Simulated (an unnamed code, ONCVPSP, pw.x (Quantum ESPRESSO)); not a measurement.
## pw.x on fcc Mo: one setting changed

Potential: optimised norm-conserving Vanderbilt (ONCV), ONCVPSP 4.0.1.1 (patched build), PBEsol; core [Ar] 3d10, reference 4s2 4p6 4d5 5s1; waves: 4s+5s: rc 1.65 bohr, ncon 4, nbas 9, qcut 8.4 1/bohr, 3 projectors, debl 0.5 Ha; 4p: rc 2.00 bohr, ncon 3, nbas 6, qcut 5.1 1/bohr, 2 projectors, debl 1.5 Ha; 4d: rc 1.90 bohr, ncon 5, nbas 9, qcut 8.4 1/bohr, 2 projectors, debl 1.4 Ha; local part: polynomial inside 1.50 bohr (lpopt 5, dvloc0 0 Ha); core correction: Teter function, fcfact 4.25, rcfact 1.2.

The reference run (k-mesh 14³, cutoffs 65/260 Ry, Fermi–Dirac 0.01 Ry, mixing_beta 0.4, conv_thr 1e-9, no spin) gives 0.37 GPa at 15.547 Å³/atom, where all-electron LAPW gives 0.18 GPa. This run, with its own iteration cap, changes degauss to 1e-05, a wrong or extreme entry chosen on purpose.

```
&control
  calculation='scf', prefix='x', pseudo_dir='./', outdir='./tmp', tstress=.true., disk_io='none'
/
&system
  ibrav=0, nat=1, ntyp=1, ecutwfc=65, ecutrho=260, nbnd=15,
  occupations='smearing', smearing='fd', degauss=1e-05
/
&electrons
  conv_thr=1e-09, mixing_beta=0.4, electron_maxstep=70
/
ATOMIC_SPECIES
Mo 1.0 Mo.UPF
CELL_PARAMETERS angstrom
  0.00000000 1.98094401 1.98094401
  1.98094401 0.00000000 1.98094401
  1.98094401 1.98094401 0.00000000
ATOMIC_POSITIONS crystal
Mo 0.0000 0.0000 0.0000
K_POINTS automatic
14 14 14 0 0 0
```

```bash
pw.x < Mo.scf.in > Mo.scf.out
```

How does the run end?

It converges in 8 iterations; the free energy moves by +36.2 meV/atom and the pressure by -0.73 GPa. With next to no smearing the run approaches the zero-width result on this mesh, which converges more slowly with k-points.

```
Message from routine setup:
     using ibrav=0 with symmetry is DISCOURAGED, use correct ibrav instead
     lattice parameter (alat)  =       5.2940  a.u.
     unit-cell volume          =     104.9164 (a.u.)^3
     number of electrons       =        14.00
     number of Kohn-Sham states=           15
     kinetic-energy cutoff     =      65.0000  Ry
     charge density cutoff     =     260.0000  Ry
     scf convergence threshold =      1.0E-09
     Exchange-correlation= PBESOL
     number of k points=   104  Fermi-Dirac smearing, width (Ry)=  0.0000
     iteration #  1     ecut=    65.00 Ry     beta= 0.40
     total energy              =    -141.68298371 Ry
     estimated scf accuracy    <       0.11637100 Ry
     iteration #  2     ecut=    65.00 Ry     beta= 0.40
     total energy              =    -141.69048222 Ry
     estimated scf accuracy    <       0.00987673 Ry
     iteration #  3     ecut=    65.00 Ry     beta= 0.40
     total energy              =    -141.69148764 Ry
     estimated scf accuracy    <       0.00081837 Ry
     [... 2 iterations left out ...]
     iteration #  6     ecut=    65.00 Ry     beta= 0.40
     total energy              =    -141.69153099 Ry
     estimated scf accuracy    <       0.00000008 Ry
     iteration #  7     ecut=    65.00 Ry     beta= 0.40
     total energy              =    -141.69153099 Ry
     estimated scf accuracy    <          9.4E-09 Ry
     iteration #  8     ecut=    65.00 Ry     beta= 0.40
     the Fermi energy is    20.9006 ev
!    total energy              =    -141.69153099 Ry
     estimated scf accuracy    <          6.9E-11 Ry
     smearing contrib. (-TS)   =      -0.00000005 Ry
     The total energy is F=E-TS. E is the sum of the following terms:
     one-electron contribution =     -18.14111971 Ry
     hartree contribution      =      17.94247868 Ry
     xc contribution           =     -21.46524540 Ry
     ewald contribution        =    -120.02764451 Ry
     convergence has been achieved in   8 iterations
          total   stress  (Ry/bohr**3)                   (kbar)     P=       -3.56
     Message from routine punch:
     Nothing written, as per user request (disk_io='none')
```

The run took about 16 s on one core of a shared host (Neoverse-V2, 96 threads, 742 GiB, load 9).

The version of Quantum ESPRESSO was 7.5.
